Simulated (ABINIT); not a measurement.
Runs of ABINIT 10.8.3 (patched build) on AlSi2Cl. It takes space group P3m1 (No. 156, trigonal). Conventional cell: a = 3.751 Å, b = 3.751 Å, c = 5.902 Å, α = 90.00°, β = 90.00°, γ = 120.00°. Al (site symmetry 3m) is surrounded by 4 Si at 2.25 to 2.27 Å. Si (site symmetry 3m) has 3 Al at 2.27 Å as nearest neighbours. Si (site symmetry 3m) is surrounded by 1 Al at 2.25 Å and 3 Cl at 2.57 Å. Around Cl (site symmetry 3m) lie 6 Si at 2.57 to 2.69 Å. The cell was built by a generator and needn't be a form met in nature.

```csv
level,potentials or basis,cell,cutoff (eV),fine-grid cutoff,gap on the mesh (eV),pressure (GPa),largest force (eV/Å)
SCAN,"unnamed-code PAW PBE default generated set, frozen core",cell stretched,381,761.919 eV,none,15.3,(a)
PBEsol,PseudoDojo NC SR PBEsol v0.4.1 standard,as given,789,-,none,17.5,1.88
WC,PseudoDojo NC SR PBEsol v0.4.1 standard,as given,789,-,none,18.0,1.89
PBEsol,PseudoDojo NC SR PBEsol v0.4 stringent,as given,789,-,none,17.5,1.88
```

Alike in all rows: task single point; no spin polarisation; k mesh 6 × 6 × 4; smearing fermi-dirac 0.05 eV.

Task: Fill in the values left out.

Result: (a) 2.07.

Caveats: so large a pressure means that the cell lies far from this level's equilibrium, or that cutoff or potentials fall short (some runs); forces of over 1 eV/Å show positions far from the minimum, so gaps and moduli don't describe the material at rest (some runs); the atomic spheres overlap (some runs); the PAW data sets were made with another functional, which shifts forces and pressure a little (some runs); the potentials were made for another functional, which shifts forces and pressure (some runs).

A gap of «none» marks a metal or a gap under the smearing width.

Wall times with 4 atoms in the input: WC single point, 50 s; PBEsol single point (2 runs), 47 to 88 s each; SCAN single point, 2.2 min. They ran on one thread of various Arm Neoverse and Intel Xeon processors. Launch command: `abinit run.abi > log 2>&1`. Each time covers all that its run computed. The hosts were shared with other jobs, which can slow a run.
